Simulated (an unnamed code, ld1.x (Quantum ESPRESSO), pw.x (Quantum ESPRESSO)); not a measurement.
## From atom to crystal: TM potential for vanadium (V)

```json
{
 "Element": "vanadium (V)",
 "Generator": "ld1.x (Quantum ESPRESSO) 7.5",
 "Type": "norm-conserving Troullier–Martins (Kleinman–Bylander form)",
 "Functional": "PBEsol",
 "Relativity": "scalar-relativistic",
 "Frozen core": "[Ar]",
 "Valence charge": "5",
 "Reference configuration": "3d3 4s1.5 4p0 (charge +0.5)",
 "Partial waves": "4s (bound): rc 2.80 bohr; 4p (bound, empty): rc 3.35 bohr; 3d (bound): rc 2.15 bohr",
 "Local potential": "all-electron potential smoothed inside 2.65 bohr (lloc = -1)",
 "Core correction": "Bessel-smoothed model core inside 1.20 bohr"
}
```

Atomic tests: cutoffs needed: 50 Ry and 60 Ry (the cutoffs (Ry, on a coarse ladder) from which the occupation-weighted sum of valence levels, in a spherical-Bessel basis at the reference potential, stays within 10 and 1 mRy of its value at 400 Ry); ghost test: no extra level below or beside the all-electron valence levels (s, p, d, f tested) (spherical-Bessel basis up to 400 Ry, 20 bohr box); largest excitation error: -105 meV (all-electron minus pseudo) for 3d4 4s1 4p0, out of 7 test configurations.

Crystal test: fcc V in pw.x 7.5, no spin, 15³ k-points, Fermi–Dirac smearing 0.01 Ry, cutoffs 75/300 Ry. The reference is all-electron LAPW (unnamed code) with the same functional, mesh and smearing; V0 and B0 come from Birch–Murnaghan fits to the pressures at five volumes. Errors are pseudo minus all-electron; Δ is the rms difference of the E(V) curves that follow from these fits, minima aligned, over ±6 % about the mean V0. Mesh and smearing are coarse, so the numbers serve the comparison and aren't converged zero-temperature values; the lattice is a test structure that the element need not adopt.

All-electron: a0 = 3.773 Å (V0 = 13.42 Å³/atom), B0 = 187.5 GPa.

Problem. How far does the potential miss the all-electron equation of state?

Solution. mean pressure error (GPa): +3.21; a0 (Å): 3.793; a0 error (%): +0.55; B0 error (%): -0.0; Δ (meV/atom): 9.2. The largest radius (3.35 bohr) exceeds half the bond length (2.52 bohr), so the spheres overlap, which is one possible source of error among others. This is a poor potential for the solid.

| V (Å³/atom) | P all-electron (GPa) | P pseudo (GPa) |
| --- | --- | --- |
| 12.769 | 10.32 | 14.16 |
| 13.105 | 4.72 | 8.21 |
| 13.441 | -0.24 | 2.94 |
| 13.777 | -4.64 | -1.75 |
| 14.113 | -8.53 | -5.90 |

Problem. At the middle volume, how do free energy and pressure move when the wave cutoff is lowered (ecutrho kept at four times it)?

Solution.

```tsv
cutoff (Ry)	shift of F (meV/atom)	shift of P (GPa)
34	+3300.3	-160.59
45	+336.0	-28.02
60	+4.2	-0.73
```

Input at the middle volume:

```
&control
  calculation='scf', prefix='x', pseudo_dir='./', outdir='./tmp', tstress=.true., disk_io='low'
/
&system
  ibrav=0, nat=1, ntyp=1, ecutwfc=75, ecutrho=300, nbnd=9,
  occupations='smearing', smearing='fd', degauss=0.01
/
&electrons
  conv_thr=1e-09, mixing_beta=0.4, electron_maxstep=70
/
ATOMIC_SPECIES
V 1.0 V.UPF
CELL_PARAMETERS angstrom
  0.00000000 1.88712439 1.88712439
  1.88712439 0.00000000 1.88712439
  1.88712439 1.88712439 0.00000000
ATOMIC_POSITIONS crystal
V 0.0000 0.0000 0.0000
K_POINTS automatic
15 15 15 0 0 0
```

```bash
pw.x < V.scf.in > V.scf.out
```

Lines of the output:

```
Message from routine setup:
     using ibrav=0 with symmetry is DISCOURAGED, use correct ibrav instead
     lattice parameter (alat)  =       5.0433  a.u.
     unit-cell volume          =      90.7044 (a.u.)^3
     number of electrons       =         5.00
     number of Kohn-Sham states=            9
     kinetic-energy cutoff     =      75.0000  Ry
     charge density cutoff     =     300.0000  Ry
     scf convergence threshold =      1.0E-09
     Exchange-correlation= PBESOL
     number of k points=   120  Fermi-Dirac smearing, width (Ry)=  0.0100
     iteration #  1     ecut=    75.00 Ry     beta= 0.40
     total energy              =     -29.94679510 Ry
     estimated scf accuracy    <       0.26874698 Ry
     iteration #  2     ecut=    75.00 Ry     beta= 0.40
     total energy              =     -29.97836939 Ry
     estimated scf accuracy    <       0.00710409 Ry
     iteration #  3     ecut=    75.00 Ry     beta= 0.40
     total energy              =     -29.97995181 Ry
     estimated scf accuracy    <       0.00024881 Ry
     iteration #  4     ecut=    75.00 Ry     beta= 0.40
     total energy              =     -29.97996159 Ry
     estimated scf accuracy    <       0.00014649 Ry
     iteration #  5     ecut=    75.00 Ry     beta= 0.40
     total energy              =     -29.97998983 Ry
     estimated scf accuracy    <       0.00000014 Ry
     iteration #  6     ecut=    75.00 Ry     beta= 0.40
     total energy              =     -29.97998986 Ry
     estimated scf accuracy    <       0.00000019 Ry
     iteration #  7     ecut=    75.00 Ry     beta= 0.40
     total energy              =     -29.97998990 Ry
     estimated scf accuracy    <          1.7E-09 Ry
     iteration #  8     ecut=    75.00 Ry     beta= 0.40
     the Fermi energy is    11.1607 ev
!    total energy              =     -29.97998990 Ry
     estimated scf accuracy    <          5.8E-11 Ry
     smearing contrib. (-TS)   =      -0.00768317 Ry
     The total energy is F=E-TS. E is the sum of the following terms:
     one-electron contribution =       8.48859758 Ry
     hartree contribution      =       0.64008618 Ry
     xc contribution           =     -23.03021280 Ry
     ewald contribution        =     -16.07077770 Ry
     convergence has been achieved in   8 iterations
          total   stress  (Ry/bohr**3)                   (kbar)     P=       29.35
```

The run at the middle volume (120 k-points, 8 iterations) took about 12 s on one core of a shared host (Neoverse-V1, 32 threads, 247 GiB, load 25).
